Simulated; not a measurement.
The calculation used an electronic-structure code, DFT PBE, scalar-relativistic, plane waves, PAW. Cutoff 420 eV, Γ-centred meshes of about 0.25 Å⁻¹ or finer for metals and 0.3 Å⁻¹ for insulators (2π included), Gaussian smearing. No spin polarisation.

Temperature and zero-point effects are left out.

Two forms of Lu2Pd2Pb were relaxed alike.

A. Space group P4/mbm (No. 127), tetragonal, a = 7.817 Å, c = 3.585 Å. Lu has 6 Pd at 2.89–2.94 Å, 4 Pb at 3.41 Å, 3 Lu at 3.59–3.73 Å and 4 Lu at 4.11 Å; Pd has 1 Pd at 2.79 Å, 6 Lu at 2.89–2.94 Å, 2 Pb at 3.08 Å and 2 Pd at 3.59 Å; around Pb lie 4 Pd at 3.08 Å, 8 Lu at 3.41 Å and 2 Pb at 3.59 Å.

B. Space group I4/mmm (No. 139), tetragonal, a = 3.687 Å, c = 16.062 Å. Lu has 5 Pd at 2.82–2.88 Å, 4 Pb at 3.28 Å, 4 Lu at 3.69 Å and 1 Lu at 3.98 Å; Pd has 5 Lu at 2.82–2.88 Å, 4 Pd at 3.06 Å, 1 Pb at 3.22 Å and 4 Pd at 3.69 Å; Pb is surrounded by 2 Pd at 3.22 Å, 8 Lu at 3.28 Å and 4 Pb at 3.69 Å.

Question: Which form is favoured at zero pressure, and by what margin per atom?

Answer: A is lower, by 85 meV/atom. A has space group P4/mbm (No. 127), 21.9 Å³/atom and no gap on its mesh; B has space group I4/mmm (No. 139), 21.8 Å³/atom and no gap. Counting all near atoms (those within 1.25 times the shortest distance at each site; a plus sign parts nearer from farther groups), A has Lu 6+6, Pd 9, Pb 4+10 and B has Lu 5+4, Pd 10, Pb 10+4. Both come from trial cells of a structure search. The part of the Crystallography Open Database at hand lists Lu2Pd2Pb in space group No. 127, among them P4/mbm; no cell here was matched to those entries.

Spin–orbit coupling, which can matter for Pb, is left out. Trial moments fell under 0.15 μB along the way in P4/mbm and I4/mmm; another start might hold them. Cells relaxed within their symmetry can be saddle points.

Wall times with 5 to 10 atoms in the input, where recorded: PBE single point (2 runs), 55 s to 1.9 min each; PBE cell relaxation (2 runs), 6.7 to 7.8 min each. They ran on one thread of Arm Neoverse V2. Launch command: `dft run input.yaml --threads 1 --pin off --max-ram 2560MiB --backend cpu --events-out ev --progress --plain --runs-dir out`. This isn't a like-for-like benchmark. The hosts were shared, and the program was a development build.
